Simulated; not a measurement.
Level of theory: DFT PBE, scalar-relativistic, plane waves, PAW. Settings: cutoff 420 eV, Γ-centred meshes spaced at most about 0.3 Å⁻¹, and about 0.25 Å⁻¹ or finer for metals (2π included), Gaussian smearing. No spin polarisation.

All energies are static (0 K, no zero-point motion).

Question: Which of these relaxed structures of Mg2Cd3Te is the lowest in energy?
A.

```cif
data_structure
_symmetry_space_group_name_H-M 'P6mm'
_symmetry_Int_Tables_number 183
_cell_length_a 6.0208
_cell_length_b 6.0208
_cell_length_c 5.0103
_cell_angle_alpha 90.000
_cell_angle_beta 90.000
_cell_angle_gamma 120.000
_cell_volume 157.29
loop_
_atom_site_label
_atom_site_type_symbol
_atom_site_symmetry_multiplicity
_atom_site_Wyckoff_symbol
_atom_site_fract_x
_atom_site_fract_y
_atom_site_fract_z
_atom_site_occupancy
Mg1 Mg 2 b 0.66667 0.33333 0.99045 1
Cd1 Cd 3 c 0.50000 0.50000 0.48279 1
Te1 Te 1 a 0.00000 0.00000 0.76436 1
```

B.

```cif
data_structure
_symmetry_space_group_name_H-M 'P6/mmm'
_symmetry_Int_Tables_number 191
_cell_length_a 5.7192
_cell_length_b 5.7192
_cell_length_c 8.1392
_cell_angle_alpha 90.000
_cell_angle_beta 90.000
_cell_angle_gamma 120.000
_cell_volume 230.56
loop_
_atom_site_label
_atom_site_type_symbol
_atom_site_symmetry_multiplicity
_atom_site_Wyckoff_symbol
_atom_site_fract_x
_atom_site_fract_y
_atom_site_fract_z
_atom_site_occupancy
Mg1 Mg 2 e 0.00000 0.00000 0.68062 1
Cd1 Cd 3 g 0.50000 0.00000 0.50000 1
Te1 Te 1 a 0.00000 0.00000 0.00000 1
```

C.

```cif
data_structure
_symmetry_space_group_name_H-M 'P6/mmm'
_symmetry_Int_Tables_number 191
_cell_length_a 5.9279
_cell_length_b 5.9279
_cell_length_c 5.1076
_cell_angle_alpha 90.000
_cell_angle_beta 90.000
_cell_angle_gamma 120.000
_cell_volume 155.44
loop_
_atom_site_label
_atom_site_type_symbol
_atom_site_symmetry_multiplicity
_atom_site_Wyckoff_symbol
_atom_site_fract_x
_atom_site_fract_y
_atom_site_fract_z
_atom_site_occupancy
Mg1 Mg 2 c 0.33333 0.66667 0.00000 1
Cd1 Cd 3 g 0.50000 0.00000 0.50000 1
Te1 Te 1 a 0.00000 0.00000 0.00000 1
```

Answer: A. The next of these, C, lies 22 meV/atom higher. Forms: A P6mm; C P6/mmm; B P6/mmm. Counting Cd or Mg atoms around Te (for each partner element, those within 1.25 times its shortest distance or 1.15 times the sum of covalent radii, where it is the nearest in units of that sum or under 1.3; the shortest distance is added where it is long for a bond): A has Te 6; C has Te 6 from 3.4 Å; B has Te 2. All come from invented guesses.

For metals, differences of a few meV/atom aren't resolved. These runs have no spin–orbit coupling, which can matter for Te. Cells relaxed within their symmetry can be saddle points. Some structure types and database cells were kept out of the candidates from the start, so a known form may be missing.
